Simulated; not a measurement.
**WCl3: reading a single point**

```xyz
8
Lattice="6.2132 0.0000 0.0000 -3.1066 5.3808 0.0000 -3.1066 1.7936 5.9237" Properties=species:S:1:pos:R:3 pbc="T T T"
Cl    0.8991    5.3819    1.3950
Cl   -2.0038    3.4685    1.3950
Cl    1.1047    1.9113    1.3950
Cl   -0.8991    1.7925    4.5287
Cl    2.0038    3.7059    4.5287
Cl   -1.1047    5.2631    4.5287
W     0.0000    3.5872    0.0010
W     0.0000    3.5872    5.9227
```

The numbers come from plane-wave PAW DFT: r2SCAN, no spin polarisation, 500 eV, 6×6×6 Γ-centred k points, fermi-dirac occupations (width 0.1 eV). Nothing was relaxed.

**Forces.** The largest is on Cl1 (and as large on other atoms): 0.32 eV/Å, components (0.31, 0.01, -0.07). It makes 102° with the line to a nearest neighbour, W8 at 2.44 Å.
**Electronic structure.** It is a metal, with about 8.7 states/eV a cell as the mean within 0.25 eV of the Fermi level, mostly W d (81 %) and Cl p (16 %).
**Stress.** The pressure is -3.5 GPa (compression positive), so with the atoms held at these fractions the cell would first shrink. The principal stresses -5.1, -5.1, -0.2 GPa differ, so its shape would change too.
**Formation energy.** -0.63 eV an atom against the elements' usual phases (free molecules for gases, crystals otherwise, with no correction for O₂ or N₂), so it is bound against them; other compounds may still compete. Relaxing would lower it.
**Charges.** Bader charges in e: W +1.74, Cl -0.58. In the mean W gives up most and Cl takes most.

Origin: a known structure type with other elements, at an estimated volume, so it need not be a known compound. Caveats: many states at the Fermi level without spin polarisation, so a magnetic state may lie lower; the Fermi level lies in a narrow band between gaps, which spin or distortion may split.

Time and hardware: the run behind this (8 atoms in its input) took 2.8 min (wall time) on one thread (processor not recorded). The program was a development build.
